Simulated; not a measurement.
Structure: an ordered 6-atom cell of Ba₂CdS₃ on the rocksalt lattice (I4/mmm), at its r2SCAN minimum. The symmetry is I4/mmm (No. 139, tetragonal); a = 4.433 Å, c = 17.909 Å in the conventional setting, 29.33 Å³ an atom. Ba is surrounded by 6 S at 2.89–3.36 Å; S is surrounded by 1 Cd at 2.70 Å and 5 Ba at 3.14–3.36 Å; S is surrounded by 2 Ba at 2.89 Å and 4 Cd at 3.13 Å; Cd is surrounded by 6 S at 2.70–3.13 Å.

```yaml
crystal:
  lattice:
    - [-2.21651, 2.21651, 8.95442]
    - [2.21651, -2.21651, 8.95442]
    - [2.21651, 2.21651, -8.95442]
  atoms:
    - { symbol: Ba, position: [0.83838, 0.83838, 0.00000] }
    - { symbol: S, position: [0.65095, 0.65095, 0.00000] }
    - { symbol: Ba, position: [0.16162, 0.16162, 0.00000] }
    - { symbol: S, position: [0.00000, 0.00000, 0.00000] }
    - { symbol: Cd, position: [0.50000, 0.50000, 0.00000] }
    - { symbol: S, position: [0.34905, 0.34905, 0.00000] }
```

The questions ask for values computed with a PAW code on this geometry. These are computed values for a spin-unpolarised cell that may be hypothetical; none is a measurement.

Given (8×8×8 mesh): With PBE the valence top lies at k = (0, 3/8, -1/4) and the conduction bottom at Γ, 1.51 eV higher; the smallest vertical gap, at Γ, is 1.68 eV.

(1) How does the gap change from PBE to r2SCAN (8×8×8)?

(2) How does the gap change from PBE to HSE06 (6×6×6)?

(3) What does G0W0@PBE with 525 empty bands, a screening cutoff of 120 eV and a 4×4×4 mesh give?

Results:

(1) r2SCAN gives an indirect gap of 1.95 eV, from k = (0, 3/8, -1/4) to Γ; the least direct gap is 2.11 eV at Γ. The gap differs by +0.44 eV from PBE's.

(2) HSE06 gives an indirect gap of 2.37 eV, from N to Γ; the least direct gap is 2.61 eV at Γ. The gap differs by +0.86 eV from PBE's.

(3) 2.25 eV (the shift on the mesh added to PBE's least gap). G0W0 moves the gap on the mesh from 1.51 eV (PBE) to 2.26 eV (N to Γ). Renormalisation factors Z lie between 0.71 and 0.80. G0W0 values are finite-basis, finite-mesh values.

Spin-orbit coupling is left out.

Where an edge lies off the special points, it is a point of the mesh or the k point where a search put PBE's edge or least direct gap, reused for the other functionals, whose own edges may lie a little apart.

Coordinates of k points refer to the reciprocal vectors of the primitive cell of the runs.

With a shallow d shell on the cation, G0W0 converges slowly in bands and cutoff, so these values are in doubt.
